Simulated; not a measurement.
# A strain series on Na3Sb (BiF3 type): epitaxial in the xy plane

Na3Sb in the BiF3 structure, relaxed with r2SCAN in a PAW code, then strained (epitaxial in the xy plane; changes of length per length, axes as in the cell below) with the atoms relaxed again within the symmetry that is left. The symmetry is Fm-3m (No. 225, cubic); a = 7.462 Å in the conventional setting, 25.97 Å³ an atom. Na is surrounded by 4 Na at 3.23 Å and 4 Sb at 3.23 Å; Na is surrounded by 8 Na at 3.23 Å and 6 Sb at 3.73 Å; Sb is surrounded by 14 Na at 3.23–3.73 Å. Note: simulated data, non-magnetic, for a generated structure that need not be the stable one.

```
CELL_PARAMETERS angstrom
0.00000 3.73085 3.73085
3.73085 0.00000 3.73085
3.73085 3.73085 0.00000
ATOMIC_POSITIONS crystal
Na 0.25000 0.25000 0.25000
Na 0.75000 0.75000 0.75000
Na 0.50000 0.50000 0.50000
Sb 0.00000 0.00000 0.00000
```

Gaps are the least over each mesh (PBE 6×6×6, r2SCAN 6×6×6, HSE06 4×4×4 when unstrained) and the special points, which keep their unstrained names; stress is the change from the unstrained cell, compression positive.

| strain (%) | free normal strain (%) | gap, PBE (eV) | gap, r2SCAN (eV) | gap, HSE06 (eV) | edges, HSE06 | in-plane stress, r2SCAN (GPa) | energy rise, r2SCAN (meV/atom) |
| --- | --- | --- | --- | --- | --- | --- | --- |
| -2.5 | +3.70 | 0.528 | 1.177 | 1.135 | Γ–K (0.24) → Γ | +0.55 | 2.1 |
| -0.5 | +0.76 | 0.504 | 1.151 | 1.103 | Γ | +0.09 | 0.1 |
| 0.0 | 0.00 | 0.496 | 1.142 | 1.093 | Γ | 0.00 | 0.0 |
| +0.82 | -1.15 | 0.478 | 1.122 | 1.071 | Γ | -0.16 | 0.2 |

Between zero and the nearest strains the slope of the HSE06 gap against strain is -0.021 eV per percent for negative and -0.027 for positive strain.

Spin-orbit coupling is left out, which matters wherever the heavy atoms make up the band edges.

Where an edge lies off the special points, it is a point of the mesh or the k point where a search put PBE's edge or least direct gap, reused for the other functionals, whose own edges may lie a little apart.

The meshes of the hybrids are coarse, so their gaps aren't converged to the digits shown.

Wall-clock times with 4 atoms in the input: PBE single point (4 runs), 2.4 to 4.2 s each; r2SCAN single point (4 runs), 5.5 to 8.3 s each; HSE06 single point (4 runs), 70 to 85 s each. They ran on 4 threads of AMD EPYC (Zen 3), where recorded. Launch command of the longest: `dft run input.yaml --threads 4 --pin off --max-ram 4608MiB --backend cpu --events-out ev --progress --plain --runs-dir out`. The times give a sense of scale, and aren't a controlled comparison. Some hosts were shared with other jobs. The program was a development build.
